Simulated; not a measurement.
A free-standing honeycomb monolayer of SnTe was relaxed with 5 functionals in a PAW code, cell and atoms free, the symmetry of the start kept (meshes: PBE 6×6×1, r2SCAN 6×6×1, PBEsol 6×6×1, LDA 6×6×1, HSE06 6×6×1). No spin polarisation and no zero-point or thermal motion; the cell was built from a prototype and may be hypothetical.

The LDA result:
```
Sn Te
1.0
     4.03955    0.00000    0.00000
    -2.01977    3.49835    0.00000
     0.00000    0.00000   27.15935
Sn Te
1 1
Direct
  0.33333 0.66667 0.27096
  0.66667 0.33333 0.33288
```
The sheet repeats along a and b alone.

The sheet's in-plane cell has a = 4.040 Å, b = 4.040 Å (γ = 120.0°), and its outermost atoms lie 1.68 Å apart along the normal. Sn is surrounded by 3 Te at 2.88 Å; Te is surrounded by 3 Sn at 2.88 Å.

Problem. How does the cell change with HSE06?

Solution. a = 4.150 Å; the area differs by +5.5 % from LDA's. Sn is surrounded by 3 Te at 2.91 Å; Te is surrounded by 3 Sn at 2.91 Å.

Problem. How does the cell change with PBE?

Solution. a = 4.195 Å; the area differs by +7.8 % from LDA's. Around Sn lie 3 Te at 2.95 Å; around Te lie 3 Sn at 2.95 Å.

Problem. Held at the r2SCAN cell, what mean stress do LDA and PBE find, and does its sign point to their own minimum?

Solution. Yes. LDA -1.07 N/m, and its relaxed area is -5.5 % from r2SCAN's; PBE +0.39 N/m, and its relaxed area is +1.9 % from r2SCAN's. Compression counts positive, so a positive stress asks for a larger cell.

Time and hardware: 7 timed runs behind this (inputs of 2 atoms) needed 6.7 s to 2.1 min of wall time each (median 10 s), on 2 threads of AMD EPYC 7R13 (Zen 3), plus one NVIDIA H100 GPU for 5 of the runs. Of these: LDA single point, 6.7 s on 2 threads; HSE06 relaxation, 2.1 min on one NVIDIA H100 GPU, with 2 threads. The times give a sense of scale, and aren't a controlled comparison. The hosts were shared, and the program was a development build.
